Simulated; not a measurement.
Relaxed free-standing sheet of HgTe (a trial structure of the honeycomb type):

```
CELL_PARAMETERS angstrom
4.69433 0.00000 0.00000
-2.34716 4.06541 0.00000
0.00000 0.00000 28.00000
ATOMIC_POSITIONS crystal
Hg 0.33333 0.66667 0.50994
Te 0.66667 0.33333 0.49006
```

Method: DFT PBE+D3(BJ), scalar-relativistic, plane waves, PAW. Cutoff 420 eV; k points 9×9×1 on the computed 2-atom cell (Γ-centred); Gaussian smearing, width 0.01 eV; no spin polarisation. The sheet is isolated along c (Coulomb cut-off).

Q: Give the band gap on the sampled k points.

A: 0.15 eV.

Q: Give the least direct gap.

A: 0.15 eV (the gap is direct).

Q: Give the ionisation potential from the Kohn-Sham band edge.

A: 4.96 eV (top face), 5.40 eV (bottom face).

Q: Predict the electron affinity from the Kohn-Sham band edge.

A: 4.81 eV (top face), 5.25 eV (bottom face).

Q: Predict the Bader charges (e).

A: Hg1 0.13, Te2 -0.13.

Spin-orbit coupling is left out, which matters for the bands of heavy elements. Gaps are read on the k points sampled, so a band crossing between them can be missed.

Cost: the PBE+D3(BJ) single point behind this (2 atoms in its input) took 52 s on one thread (processor not recorded). The program was a development build.
